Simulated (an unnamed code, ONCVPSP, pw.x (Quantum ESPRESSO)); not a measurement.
## pw.x on sc Ta: one setting changed

Potential: optimised norm-conserving Vanderbilt (ONCV), ONCVPSP 4.0.1.1 (patched build), PBE; core [Kr] 4d10 4f14, reference 5s2 5p6 5d3 6s2; waves: 5s+6s: rc 1.70 bohr, ncon 4, nbas 8, qcut 4.6 1/bohr, 2 projectors; 5p: rc 1.75 bohr, ncon 3, nbas 8, qcut 5.7 1/bohr, 2 projectors, debl 0.6 Ha; 5d: rc 3.05 bohr, ncon 4, nbas 9, qcut 4.1 1/bohr, 2 projectors, debl 0.9 Ha; f scattering state at 0.45 Ha: rc 2.30 bohr, ncon 4, nbas 7, qcut 3 1/bohr, 1 projector; local part: polynomial inside 1.70 bohr (lpopt 5, dvloc0 0 Ha); core correction: polynomial model core, fcfact 0.45. In the p channel the program set the typed energies aside and used -1.448, 0.250 Ha.

The reference run (k-mesh 12³, cutoffs 140/560 Ry, Fermi–Dirac 0.01 Ry, mixing_beta 0.4, conv_thr 1e-9, no spin) gives -0.09 GPa at 20.376 Å³/atom, where all-electron LAPW gives 1.79 GPa. This run, with its own iteration cap, changes k-mesh points per axis to 1, a wrong or extreme entry chosen on purpose.

```
&control
  calculation='scf', prefix='x', pseudo_dir='./', outdir='./tmp', tstress=.true., disk_io='none'
/
&system
  ibrav=0, nat=1, ntyp=1, ecutwfc=140, ecutrho=560, nbnd=14,
  occupations='smearing', smearing='fd', degauss=0.01
/
&electrons
  conv_thr=1e-09, mixing_beta=0.4, electron_maxstep=70
/
ATOMIC_SPECIES
Ta 1.0 Ta.UPF
CELL_PARAMETERS angstrom
  2.73132247 0.00000000 0.00000000
  0.00000000 2.73132247 0.00000000
  0.00000000 0.00000000 2.73132247
ATOMIC_POSITIONS crystal
Ta 0.0000 0.0000 0.0000
K_POINTS automatic
1 1 1 0 0 0
```

```bash
pw.x < Ta.scf.in > Ta.scf.out
```

**Question.** How does the run end?

**Answer.** It converges in 11 iterations; the free energy moves by -9.80 eV/atom and the pressure by -10.08 GPa. The result is not a property of the crystal.

```
Message from routine setup:
     using ibrav=0 with symmetry is DISCOURAGED, use correct ibrav instead
     lattice parameter (alat)  =       5.1615  a.u.
     unit-cell volume          =     137.5041 (a.u.)^3
     number of electrons       =        13.00
     number of Kohn-Sham states=           14
     kinetic-energy cutoff     =     140.0000  Ry
     charge density cutoff     =     560.0000  Ry
     scf convergence threshold =      1.0E-09
     Exchange-correlation= PBE
     number of k points=     1  Fermi-Dirac smearing, width (Ry)=  0.0100
     iteration #  1     ecut=   140.00 Ry     beta= 0.40
     total energy              =    -140.04766163 Ry
     estimated scf accuracy    <       0.08597859 Ry
     iteration #  2     ecut=   140.00 Ry     beta= 0.40
     total energy              =    -140.04616555 Ry
     estimated scf accuracy    <       0.03021968 Ry
     iteration #  3     ecut=   140.00 Ry     beta= 0.40
     total energy              =    -140.04676551 Ry
     estimated scf accuracy    <       0.00008104 Ry
     iteration #  4     ecut=   140.00 Ry     beta= 0.40
     total energy              =    -140.04688169 Ry
     estimated scf accuracy    <       0.00002335 Ry
     iteration #  5     ecut=   140.00 Ry     beta= 0.40
     total energy              =    -140.04687903 Ry
     estimated scf accuracy    <       0.00000748 Ry
     iteration #  6     ecut=   140.00 Ry     beta= 0.40
     total energy              =    -140.04688044 Ry
     estimated scf accuracy    <       0.00000112 Ry
     iteration #  7     ecut=   140.00 Ry     beta= 0.40
     total energy              =    -140.04688061 Ry
     estimated scf accuracy    <       0.00000014 Ry
     iteration #  8     ecut=   140.00 Ry     beta= 0.40
     total energy              =    -140.04688070 Ry
     estimated scf accuracy    <          1.0E-09 Ry
     iteration #  9     ecut=   140.00 Ry     beta= 0.40
     total energy              =    -140.04688070 Ry
     estimated scf accuracy    <          2.2E-09 Ry
     iteration # 10     ecut=   140.00 Ry     beta= 0.40
     total energy              =    -140.04688070 Ry
     estimated scf accuracy    <          2.3E-09 Ry
     iteration # 11     ecut=   140.00 Ry     beta= 0.40
     the Fermi energy is    14.0178 ev
!    total energy              =    -140.04688070 Ry
     estimated scf accuracy    <          3.0E-11 Ry
     smearing contrib. (-TS)   =      -0.02249341 Ry
     The total energy is F=E-TS. E is the sum of the following terms:
     one-electron contribution =     -25.07206694 Ry
     hartree contribution      =      17.89822128 Ry
     xc contribution           =     -39.94968208 Ry
     ewald contribution        =     -92.90085955 Ry
     convergence has been achieved in  11 iterations
          total   stress  (Ry/bohr**3)                   (kbar)     P=     -101.69
     Message from routine punch:
     Nothing written, as per user request (disk_io='none')
```

The run took about 2.6 s on one core of a shared host (Neoverse-N1, 64 threads, 124 GiB, load 56).

The version of Quantum ESPRESSO was 7.5.
